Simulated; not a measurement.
Computed with an electronic-structure code, DFT PBE, scalar-relativistic, plane waves, PAW. Each cell gets a short relaxation within its symmetry: 420 eV, a coarse mesh through Γ, smearing of 0.2 eV, at most 16 steps to 0.08 eV/Å and 0.8 GPa. Magnetic atoms start with parallel moments. Energies are free energies per atom, good to about 0.1 eV/atom between metallic cells, end volumes are rough, and groups of ends are read at 0.1 Å.

Two trial cells of Mg2Ti2O3, not yet relaxed:

A.

Space group R-3m:H (No. 166). a = 3.100 Å, b = 3.100 Å, c = 30.800 Å, α = 90.00°, β = 90.00°, γ = 120.00°
| atom | site | symmetry | x | y | z |
| --- | --- | --- | --- | --- | --- |
| Mg | 6c | 3m | 0.3333 | 0.6667 | 0.2914 |
| Ti | 6c | 3m | 0.6667 | 0.3333 | 0.2113 |
| O | 6c | 3m | 0.0000 | 0.0000 | 0.2500 |
| O | 3a | -3m | 0.0000 | 0.0000 | 0.0000 |

B.

Space group P6/mmm (No. 191). a = 4.927 Å, b = 4.927 Å, c = 4.336 Å, α = 90.00°, β = 90.00°, γ = 120.00°
```tsv
atom	site	symmetry	x	y	z
Mg	1b	6/mmm	0.0000	0.0000	0.5000
Mg	1a	6/mmm	0.0000	0.0000	0.0000
Ti	2c	-6m2	0.3333	0.6667	0.0000
O	3f	mmm	0.5000	0.0000	0.0000
```

Question: Which is lower as given, and which after relaxing?

Answer: As given, A is lower by 5.01 eV/atom. Relaxed, A is lower by 0.86 eV/atom, so the order holds. A goes from R-3m at 12.2 Å³/atom to R-3m at 10.8 Å³/atom and gains 0.19 eV/atom. B goes from P6/mmm at 13.0 Å³/atom to P6/mmm at 29.3 Å³/atom and gains 4.34 eV/atom. The closest pair in A goes from Ti–O at 2.15 Å to Mg–O at 2.09 Å. The closest pair in B goes from Ti–O at 1.42 Å to Ti–O at 1.84 Å. At the end: counting O atoms around Mg and Ti (those within 1.25 times the shortest such distance or 1.15 times the sum of covalent radii; the shortest distance is added where it is long for a bond; a slash parts the counts of unlike sites), A has Mg 6, Ti 3 and B has Mg 6 from 3.2 Å/12 from 4.3 Å, Ti 3.

Other magnetic orders may lie lower.

Run times: of two of the runs behind this (PBE cell relaxation; inputs of 7 atoms), the shorter took 44 s of wall time and the longer 78 s, on one thread of Intel Xeon 6975P-C (Granite Rapids). Launch command: `dft run input.yaml --threads 1 --pin off --max-ram 2560MiB --backend cpu --events-out ev --progress --plain --runs-dir out`. The hosts were shared, so the times are rough. The program was a development build.
